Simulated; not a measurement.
**KCl: a single-point run**

Wanted: a converged single-point run for KCl, and a check of what comes out. The structure is shown as the input types it. The cell is built on a prototype (zincblende) and needn't be the phase found in nature.

Computed with an electronic-structure code (density functional or hybrid calculation with the settings of its input, plane waves (as first typed), unless a step's input says otherwise).

4 further runs of the same task are left out: 1 for a known fault of the program, 3 that didn't finish.

## (1) The system as given

Symmetry: F-43m, No. 216, cubic system. Conventional cell: a = 7.015 Å, b = 7.015 Å, c = 7.015 Å, α = 90.00°, β = 90.00°, γ = 90.00°. Around K (site symmetry -43m) lie 4 Cl at 3.04 Å. Cl (site symmetry -43m) is surrounded by 4 K at 3.04 Å.

Coordinates:

```
CELL_PARAMETERS angstrom
0.00000 3.50728 3.50728
3.50728 0.00000 3.50728
3.50728 3.50728 0.00000
ATOMIC_POSITIONS crystal
K 0.00000 0.00000 0.00000
Cl 0.25000 0.25000 0.25000
```

## (2) Running it

Input file input.yaml:

```yaml
crystal:
  lattice:
    - [0.0, 3.5072828324, 3.5072828324]
    - [3.5072828324, 0.0, 3.5072828324]
    - [3.5072828324, 3.5072828324, 0.0]
  atoms:
    - { symbol: K, position: [0.0, 0.0, 0.0] }
    - { symbol: Cl, position: [0.25, 0.25, 0.25] }
kpoints:
  mp_grid: { grid: [4, 4, 4] }
hamiltonian:
  xc: r2scan
scf:
  occupations: { method: fixed }
  n_extra_bands: 4
  max_iter: 90
output:
  forces: true
  stress: true
  eigenvalues: true
basis:
  ecutwfc: 80
```

Launch:

```bash
> dft run input.yaml --threads 4 --pin off --max-ram 3686MiB --backend cpu --events-out ev --progress --plain --runs-dir out
```

Q: Will this input give a usable result? If not, why, and what should change?

The run converged and reported no error, with warnings (cutoff below recommended). Its log warns: «basis.ecutwfc = 80 eV is below the records' recommended 500 eV ...»

The suspect setting: basis.ecutwfc is 80. With so few plane waves the basis is incomplete by a wide margin. The potentials' recommended cutoff is 500 eV.

To check: delete basis.ecutwfc (the default then holds).

Of two timed runs behind this (inputs of 2 atoms), the shorter needed 1.9 s of wall time and the longer 4.4 s, on 4 threads (processor not recorded). Of these: r2SCAN single point, 4.4 s. The program was a development build.
